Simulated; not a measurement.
# GdB6 (Pm-3m): the equilibrium volume

At what volume is GdB6 (Pm-3m) free of pressure? The cell was built by placing the elements on the sites of a structure type; the runs don't test whether it is the stable form.

Program: an electronic-structure code. Level of theory: DFT PBE, scalar-relativistic, plane waves, PAW. These are calculated values, not measurements.

## Step 1: Starting point

The structure is cubic, space group Pm-3m (No. 221). The conventional cell has a = 4.126 Å, b = 4.126 Å, c = 4.126 Å, α = 90.00°, β = 90.00°, γ = 90.00°. Around Gd (site symmetry m-3m) lie 24 B at 3.05 Å. B (site symmetry 4mm) has 5 B at 1.68 to 1.75 Å in its first shell of neighbours.

As a file:

```
CELL_PARAMETERS angstrom
4.12567 0.00000 0.00000
0.00000 4.12567 0.00000
0.00000 0.00000 4.12567
ATOMIC_POSITIONS crystal
Gd 0.00000 0.00000 0.00000
B 0.21170 0.50000 0.50000
B 0.78830 0.50000 0.50000
B 0.50000 0.50000 0.21170
B 0.50000 0.50000 0.78830
B 0.50000 0.21170 0.50000
B 0.50000 0.78830 0.50000
```

Starting moments: Gd 7.00 μB.

## Step 2: The first run (PBE, 4×4×4 mesh)

File input.yaml:

```yaml
crystal:
  lattice:
    - [4.12566651, 0.0, 0.0]
    - [0.0, 4.12566651, 0.0]
    - [0.0, 0.0, 4.12566651]
  atoms:
    - { symbol: Gd, position: [0.0, 0.0, 0.0], spin: 7.0 }
    - { symbol: B, position: [0.2117, 0.5, 0.5] }
    - { symbol: B, position: [0.7883, 0.5, 0.5] }
    - { symbol: B, position: [0.5, 0.5, 0.2117] }
    - { symbol: B, position: [0.5, 0.5, 0.7883] }
    - { symbol: B, position: [0.5, 0.2117, 0.5] }
    - { symbol: B, position: [0.5, 0.7883, 0.5] }
basis:
  ecutwfc: 420
kpoints:
  mp_grid: { grid: [4, 4, 4] }
hamiltonian:
  xc: pbe
scf:
  occupations: { method: gaussian, width: 0.1 }
  lower_state_search: "off"
output:
  forces: true
  stress: true
  eigenvalues: true
  populations: true
  hubbard: { sites: [{ species: Gd, l: f }] }
magnetization:
  spin_polarized: true
```

Started as:

```bash
$ dft run input.yaml --threads 8 --pin off --max-ram 14336MiB --backend cpu --events-out ev --progress --plain --runs-dir out
```

Standard output:

```text
Warning: RAYON_NUM_THREADS=8 ignored (pool sized by the plan → 8); use --threads N
Gd: projections on atomic orbitals take those of the free atom [Kr 4d10] 4f7 5s2 5p6 5d1 6s2, of charge +0.00 (hamiltonian.pseudopotentials.projection_atoms); the dataset's partial waves leave at most 2.5e-4 of an orbital's norm unspanned inside its sphere
Engine: dft, x86_64-unknown-linux-gnu
Pseudopotentials: kind: paw
Pseudopotential: Gd, paw, valence charge 18, recommended cutoff 420 eV (normal), Gd.paw
Pseudopotential: B, paw, valence charge 3, recommended cutoff 420 eV (normal), B.paw
Functional definition: PBE
  parameter kappa = 0.804
  parameter beta = 0.06672455060314922
  exchange = pbe_x(kappa = kappa, mu = beta*pi^2/3)
  correlation = pbe_c(beta = beta)
Crystal: 7 atoms, lattice volume = 70.223 Å³
Basis set: ecut = 420 eV, 1357 PW (Γ), exchange–correlation on 60×60×60 points (8 copies of the dense FFT grid, shifted against one another)
Bands: 29, of which v1, the nominal top of the filled ones, is band 18 counted from 1 (17 counted from 0)
Symmetry: 48 space group operations
Space group: Pm-3m (ITA 221), of the structure as read, at distance tolerance 4.1e-5 Å
Magnetic group: BNS 221.92 (UNI 1594), of the structure as read, at distance tolerance 4.1e-5 Å
k-points: 10 of 64
Non-local potential: Gd, projectors of the file, l = 0: 3, l = 1: 2, l = 2: 2, l = 3: 3
Non-local potential: B, projectors of the file, l = 0: 2, l = 1: 2, l = 2: 1
PAW form: soft (Blöchl's): semilocal exchange-correlation on the pseudo side does not see the compensation charge
PAW one-centre angular grid: Gd, 590 points (default); XC on 64 Gauss nodes
PAW one-centre angular grid: B, 110 points (default); XC on 64 Gauss nodes
Initial density: superposition of atomic densities (chi_scale 0.1, normalization cell, long waves kept (reshape's long-wave potential 0.00 eV rms))
Starting moments: Σ|m| = 7 μB on 1 of 7 sites
Initial wavefunctions: pseudopotential atomic-orbital guess
Functional: x = pbe(κ = 0.804, μ = 0.2195149727645171), c = pbe(β = 0.06672455060314922)
SCF iter   1: F=—  HF=-10272.685152 eV  |F-HF|=—  |Δ(HF+E_count)|=         —  Δρ=2.07e-1 (↑1.62e-1 ↓2.07e-1)  dr2=1.68e1  dr2_m=2.05e1  M=7.046 μB ∫|m|=7.161 μB  β_m=1.00  ethr=3.10e-3  ⟨swp⟩=5.8  Hψ=2666  notcnv=0
preconditioner: auto → Kerker (q_TF=auto, 2.441 Å⁻¹)  [metal: Δε(μ)=0.018 eV  Ē_g=12.135 eV  σ=0.100 eV  W_gap=0.10  n_scr=18 (ndim 8)  ℏωp=25.8 eV  f_vac=0.000  D(μ)=2.10/eV (n_scr^D=18)]
spin=Collinear: Kerker preconditioning applied to the charge; magnetization (m = ρ↑ − ρ↓) channel mixes plain (no charge-response kernel on spin).
SCF iter   2: F=—  HF=-10266.937215 eV  |F-HF|=—  |Δ(HF+E_count)|=    5.75e0  Δρ=3.55e-2 (↑3.55e-2 ↓3.20e-2)  dr2=7.42e0  dr2_m=2.65e-2  M=6.656 μB ∫|m|=6.769 μB  β_m=0.30  ethr=3.10e-3  ⟨swp⟩=2.9  Hψ=1308  notcnv=0  defer=77
SCF iter   3: F=—  HF=-10268.290120 eV  |F-HF|=—  |Δ(HF+E_count)|=    1.35e0  Δρ=3.12e-2 (↑1.84e-2 ↓3.12e-2)  dr2=3.62e0  dr2_m=6.17e-2  M=7.017 μB ∫|m|=7.072 μB  β_m=1.00  ethr=3.10e-3  ⟨swp⟩=3.3  Hψ=1246  notcnv=0  defer=67
SCF iter   4: F=—  HF=-10268.767737 eV  |F-HF|=—  |Δ(HF+E_count)|=   4.78e-1  Δρ=1.72e-2 (↑1.12e-2 ↓1.72e-2)  dr2=1.05e-1  dr2_m=9.95e-2  M=6.657 μB ∫|m|=6.779 μB  β_m=0.30  ethr=3.10e-3  ⟨swp⟩=3.8  Hψ=1187  notcnv=0  defer=61
SCF iter   5: F=—  HF=-10269.642382 eV  |F-HF|=—  |Δ(HF+E_count)|=   8.75e-1  Δρ=8.36e-3 (↑7.92e-3 ↓8.36e-3)  dr2=5.40e-2  dr2_m=3.69e-2  M=6.665 μB ∫|m|=6.805 μB  β_m=1.00  ethr=2.91e-4  ⟨swp⟩=2.5  Hψ=1184  notcnv=0  defer=55
SCF iter   6: F=—  HF=-10270.102177 eV  |F-HF|=—  |Δ(HF+E_count)|=   4.60e-1  Δρ=3.66e-3 (↑1.51e-3 ↓3.66e-3)  dr2=6.12e-3  dr2_m=3.57e-3  M=6.656 μB ∫|m|=6.760 μB  β_m=0.30  ethr=1.50e-4  ⟨swp⟩=2.4  Hψ=1053  notcnv=0  defer=55
SCF iter   7: F=—  HF=-10270.256857 eV  |F-HF|=—  |Δ(HF+E_count)|=   1.55e-1  Δρ=9.58e-4 (↑9.58e-4 ↓8.06e-4)  dr2=4.88e-4  dr2_m=3.18e-4  M=6.658 μB ∫|m|=6.787 μB  β_m=1.00  ethr=1.70e-5  ⟨swp⟩=2.0  Hψ=911  notcnv=0  defer=55
SCF iter   8: F=—  HF=-10270.336774 eV  |F-HF|=—  |Δ(HF+E_count)|=   7.99e-2  Δρ=2.06e-3 (↑5.33e-4 ↓2.06e-3)  dr2=4.43e-3  dr2_m=3.96e-4  M=6.665 μB ∫|m|=6.808 μB  β_m=1.00  ethr=1.36e-6  ⟨swp⟩=2.0  Hψ=952  notcnv=0  defer=55
SCF iter   9: F=—  HF=-10270.371533 eV  |F-HF|=—  |Δ(HF+E_count)|=   3.48e-2  Δρ=1.38e-3 (↑1.00e-3 ↓1.38e-3)  dr2=4.09e-3  dr2_m=2.49e-5  M=6.666 μB ∫|m|=6.813 μB  β_m=1.00  ethr=1.36e-6  ⟨swp⟩=2.0  Hψ=936  notcnv=0  defer=55
SCF iter  10: F=—  HF=-10270.390868 eV  |F-HF|=—  |Δ(HF+E_count)|=   1.93e-2  Δρ=7.96e-4 (↑7.96e-4 ↓5.94e-4)  dr2=1.55e-3  dr2_m=8.65e-6  M=6.665 μB ∫|m|=6.812 μB  β_m=0.30  ethr=1.36e-6  ⟨swp⟩=2.0  Hψ=866  notcnv=0  defer=55
Mixer restart at iter 10: flushing history
spin-set hold released at iteration 10 (site moments contracting): the magnetisation degrees of freedom join the quasi-Newton model from the next iteration; the mixer history was flushed
SCF iter  11: F=—  HF=-10270.401180 eV  |F-HF|=—  |Δ(HF+E_count)|=   1.03e-2  Δρ=5.25e-4 (↑5.25e-4 ↓1.73e-4)  dr2=3.60e-4  dr2_m=3.83e-5  M=6.664 μB ∫|m|=6.809 μB  β_m=0.65  ethr=1.36e-6  ⟨swp⟩=2.0  Hψ=813  notcnv=0  defer=55
SCF iter  12: F=—  HF=-10270.413236 eV  |F-HF|=—  |Δ(HF+E_count)|=   1.21e-2  Δρ=3.16e-3 (↑7.37e-4 ↓3.16e-3)  dr2=1.06e-2  dr2_m=1.02e-3  M=6.686 μB ∫|m|=6.838 μB  β_m=0.44  ethr=1.00e-6  ⟨swp⟩=2.0  Hψ=963  notcnv=0  defer=55
SCF iter  13: F=—  HF=-10270.411455 eV  |F-HF|=—  |Δ(HF+E_count)|=   1.78e-3  Δρ=1.28e-4 (↑1.16e-4 ↓1.28e-4)  dr2=5.41e-5  dr2_m=2.82e-6  M=6.666 μB ∫|m|=6.812 μB  β_m=0.65  ethr=1.00e-6  ⟨swp⟩=2.0  Hψ=960  notcnv=0  defer=55
SCF iter  14: F=—  HF=-10270.411452 eV  |F-HF|=—  |Δ(HF+E_count)|=   2.91e-6  Δρ=7.81e-5 (↑7.26e-5 ↓7.81e-5)  dr2=8.69e-6  dr2_m=2.42e-6  M=6.665 μB ∫|m|=6.811 μB  β_m=0.80  ethr=1.50e-7  ⟨swp⟩=1.7  Hψ=749  notcnv=0  defer=55
SCF iter  15: F=—  HF=-10270.411458 eV  |F-HF|=—  |Δ(HF+E_count)|=   5.69e-6  Δρ=1.50e-4 (↑1.86e-5 ↓1.50e-4)  dr2=1.33e-5  dr2_m=3.47e-6  M=6.665 μB ∫|m|=6.810 μB  β_m=0.80  ethr=2.41e-8  ⟨swp⟩=2.0  Hψ=834  notcnv=0  defer=55
SCF iter  16: F=—  HF=-10270.411457 eV  |F-HF|=—  |Δ(HF+E_count)|=   6.16e-7  Δρ=1.27e-5 (↑5.85e-6 ↓1.27e-5)  dr2=1.96e-7  dr2_m=1.41e-8  M=6.665 μB ∫|m|=6.810 μB  β_m=0.87  ethr=2.41e-8  ⟨swp⟩=2.0  Hψ=754  notcnv=0  defer=55
iter 17 met the thresholds in force, and the SCF goes on: an eigenvalue changes by 0.95 meV, over its tolerance of 0.50 meV (output.eigenvalues, Limitations)
SCF iter  17: F=-10270.411457 eV  HF=-10270.411457 eV  |F-HF|=1.74e-8  |Δ(HF+E_count)|=   1.76e-8  Δρ=6.22e-6 (↑1.01e-6 ↓6.22e-6)  dr2=3.23e-8  dr2_m=5.66e-9  M=6.665 μB ∫|m|=6.810 μB  β_m=0.93  ethr=2.78e-10  ⟨swp⟩=11.4  Hψ=2877  notcnv=0
iter 18 met the thresholds in force, and the SCF goes on: an eigenvalue changes by 0.64 meV, over its tolerance of 0.50 meV (output.eigenvalues, Limitations)
SCF iter  18: F=-10270.411457 eV  HF=-10270.411457 eV  |F-HF|=9.73e-9  |Δ(HF+E_count)|=   2.06e-9  Δρ=2.94e-6 (↑6.35e-7 ↓2.94e-6)  dr2=8.93e-9  dr2_m=9.60e-10  M=6.665 μB ∫|m|=6.810 μB  β_m=1.00  ethr=8.98e-11  ⟨swp⟩=2.0  Hψ=1472  notcnv=0
Mixer restart at iter 18: flushing history
SCF iter  19: F=-10270.411457 eV  HF=-10270.411457 eV  |F-HF|=4.55e-7  |Δ(HF+E_count)|=   5.75e-8  Δρ=1.82e-5 (↑3.74e-6 ↓1.82e-5)  dr2=3.69e-7  dr2_m=3.49e-8  M=6.665 μB ∫|m|=6.810 μB  β_m=1.00  ethr=2.48e-11  ⟨swp⟩=2.2  Hψ=902  notcnv=0  κ⁻¹=1.0e0(r=1)
SCF iter  20: F=-10270.411457 eV  HF=-10270.411457 eV  |F-HF|=6.04e-10  |Δ(HF+E_count)|=   5.83e-8  Δρ=4.80e-7 (↑2.24e-7 ↓4.80e-7)  dr2=6.62e-10  dr2_m=3.09e-11  M=6.665 μB ∫|m|=6.810 μB  ethr=2.48e-11  ⟨swp⟩=1.9  Hψ=1665  notcnv=0
SCF 1 converged in 20 iterations: F = -10270.411457 eV  dr2 = 6.62e-10
SCF converged after 20 iterations
an eigenvalue changed by more than its tolerance at an iteration that met the thresholds in force, so the SCF went on 2 times, its first undamped step at iteration 18: the last check found none over its tolerance
Magnetization: 6.6650 μB (21.3325 up, 14.6675 down)
Absolute magnetization: 6.8107 μB (∫|ρ↑−ρ↓|, with the PAW one-centre terms)
Spin contamination: 0.1061 ħ² per cell (⟨S²⟩ above its minimum at these occupations)
Per-site moments (μB) at R_I (Å): [(6.704678285558979, 1.2561553547647466), (-0.003912432346288235, 0.6938693641083509), (-0.003912432346288216, 0.6938693641083508), (-0.003912432346288099, 0.6938693641083509), (-0.003912432346288158, 0.6938693641083508), (-0.0039124323462882684, 0.6938693641083509), (-0.003912432346288192, 0.6938693641083508)]
Free energy (F): -10270.411457 eV
Harris-Foulkes:  -10270.411457 eV  (|F-HF|=6.04e-10)
Internal energy: -10270.400146 eV  (E = F + TS)
E sigma→0 (E₀):  -10270.405801 eV
Entropy (-TS):   -0.011312 eV (-1.616 meV/atom)
Fermi energy:    12.447989 eV
--- Per-component energies (eV) ---
  E_band       = 51.779013
  E_kinetic    = 703.137106
  E_local      = -2269.037624  (includes V_loc(G=0)·N_el)
  E_nonlocal   = 370.294833
  E_hartree    = 929.607289
  E_xc         = -427.621061
  E_vxc        = -483.820195  (∫ρ·V_xc dr)
  E_paw        = -6927.643771  (= ΣΔE_a)
  E_vpaw       = -128.010404  (= ΣTr[D̂ρ^β])
  E_aug_tail   = -0.000016  (compensation charges beyond the density's cutoff)
  E_ewald      = -2649.136900
  E_smearing   = -0.011312  (= −TS)
  E_closure    = 0.000000  (closes the sum)
  Σ components = -10270.411457   (vs F -10270.411457, Δ=0.00e0)
--- Forces (eV/Å), atoms counted from 1 ---
  atom   1  Gd    -0.00000000     0.00000000    -0.00000000
  atom   2  B     -3.35903455     0.00000000     0.00000000
  atom   3  B      3.35903455    -0.00000000     0.00000000
  atom   4  B     -0.00000000    -0.00000000    -3.35903455
  atom   5  B     -0.00000000    -0.00000000     3.35903455
  atom   6  B     -0.00000000    -3.35903455     0.00000000
  atom   7  B      0.00000000     3.35903455     0.00000000
  max |Σ_I F_I| component: 8.87e-16 eV/Å
--- Stress (GPa, compression-positive) ---
        3.710149      -0.000000       0.000000
        0.000000       3.710149       0.000000
        0.000000       0.000000       3.710149
  P = ⅓ Tr σ = 3.7101 GPa (37.101 kbar)
--- Band table (eV; the first three rows and the last of 20) ---
  k-point 0 ↑: bands = ["-33.1910", "-10.6734", "-10.6734", "-10.6734", "-4.1175", "3.8495", "4.1583", "4.1583", "4.1583", "5.9372", "5.9372", "7.7881", "7.7881", "7.7881", "7.7902", "7.8737", "7.8737", "7.8737", "10.0721", "10.0721", "10.0721", "13.8393", "13.8393", "14.2841", "14.2841", "14.2841", "15.7780", "15.7780", "15.7780"]
  k-point 1 ↑: bands = ["-33.1892", "-10.7457", "-10.6653", "-10.6653", "-3.9384", "2.2655", "4.2529", "4.2529", "4.7851", "6.1447", "7.5714", "7.7530", "7.7530", "7.7571", "7.8477", "7.8477", "7.8732", "8.0014", "9.2883", "9.2883", "10.3540", "11.4422", "14.4082", "14.4316", "14.4316", "15.0581", "15.9574", "16.4305", "16.4305"]
  k-point 2 ↑: bands = ["-33.1874", "-10.8161", "-10.6571", "-10.6571", "-3.7405", "1.4461", "4.3588", "4.3588", "5.0599", "6.3817", "7.6338", "7.6338", "7.7274", "7.7940", "7.8450", "7.8450", "8.0555", "8.8010", "8.8010", "9.3638", "10.2121", "10.6971", "13.8618", "13.8618", "14.3443", "14.7406", "15.9757", "17.8826", "18.4714"]
  k-point 9 ↓: bands = ["-30.2108", "-8.6549", "-8.6549", "-8.6549", "-3.4375", "2.3359", "2.3359", "2.3359", "6.9780", "6.9780", "6.9780", "9.9278", "9.9278", "9.9278", "12.6652", "12.7650", "12.7650", "12.7650", "12.7850", "12.7850", "12.7850", "15.8517", "15.9241", "16.8207", "16.8207", "16.9618", "16.9618", "16.9618", "19.6783"]
--- Löwdin populations: 7 sites ---
  site symbol       q [e]    m [muB]
     0     Gd     16.9086     6.7450
     1      B      3.1645    -0.0119
     2      B      3.1645    -0.0119
     3      B      3.1645    -0.0119
     4      B      3.1645    -0.0119
     5      B      3.1645    -0.0119
     6      B      3.1645    -0.0119
  spilling = 0.002894 (of n_electrons = 36.000000)
--- Occupation matrices: 1 shell (Löwdin-built; ε = 2.00e-2, provisional) ---
  Gd0 f_4F: site group Oh (m-3m)
  Gd0 f_4F up     Tr n = 6.9928  λ = 0.999 0.999 0.999 0.999 0.999 0.999 1.000  [7× z3 0.14 (T1u 0.43) T1u(0.43)]
  Gd0 f_4F dn     Tr n = 0.3260  λ = 0.019 0.040 0.040 0.040 0.062 0.062 0.062  [xyz 1.00 (A2u 1.00) A2u(1.00) | 3× z3 0.33 (T1u 1.00) T1u(1.00) | 3× z(x2-y2) 0.33 (T2u 1.00) T2u(1.00)]
  Tr n, λ and their labels are of the run-group-symmetrised matrices; stabiliser: 48 of 96 elements of G0×{1,Θ} (closed), max defect 4.1e-15 at τ = 4.2e-3
```

Run time: 0.99 s. Hardware: 8 threads of Intel Xeon 6975P-C (Granite Rapids), shared host; peak memory 0.46 GiB.

Result: volume 10.032 Å³/atom, pressure 3.71 GPa, a metal on this mesh, spin moments in the atoms' spheres Gd 6.70 μB.

(Part 1 of 3 ends here.)
